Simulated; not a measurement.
Computed with an electronic-structure code, DFT PBE, scalar-relativistic, plane waves, PAW. All cells share a 420 eV cutoff and Γ-centred k meshes spaced at most about 0.3 Å⁻¹ (about 0.25 or finer for metals, 2π included). Spin is collinear in cells that carry moments; the others ran without spin or lost their moments.

Temperature and zero-point effects are left out.

Question: Which of these relaxed structures of Mg2TiO3 is the lowest in energy?
A.
(parallel moments up to 0.8 μB)
```
CELL_PARAMETERS angstrom
2.88796 0.00000 0.00000
0.00000 2.88796 0.00000
0.00000 0.00000 9.25640
ATOMIC_POSITIONS crystal
Mg 0.50000 0.00000 0.38324
Mg 0.00000 0.50000 0.61676
Ti 0.00000 0.00000 0.00000
O 0.50000 0.00000 0.62062
O 0.00000 0.50000 0.37938
O 0.50000 0.50000 0.00000
```

B.
(no moments)
```
CELL_PARAMETERS angstrom
2.75512 1.59067 2.70170
-2.75512 1.59067 2.70170
0.00000 -3.18134 2.70170
ATOMIC_POSITIONS crystal
Mg 0.32607 0.32607 0.32607
Mg 0.67393 0.67393 0.67393
Ti 0.00000 0.00000 0.00000
O 0.00000 0.50000 0.00000
O 0.00000 0.00000 0.50000
O 0.50000 0.00000 0.00000
```

Answer: A. The other, B, lies 278 meV/atom higher. Forms: A P-4m2; B R-3m. Counting O atoms around Mg and Ti (those within 1.25 times the shortest such distance or 1.15 times the sum of covalent radii): A has Mg 5, Ti 4; B has Mg 3, Ti 6. Both come from invented guesses. Shaken at random and relaxed again, B came back.

In such compounds of Ti a zero gap at this level may well be an artefact, since no Hubbard U is applied. Another magnetic order may lie lower. Cells without such a test can be saddle points. Some candidate types were left out of the draw beforehand, so a known form may be missing.
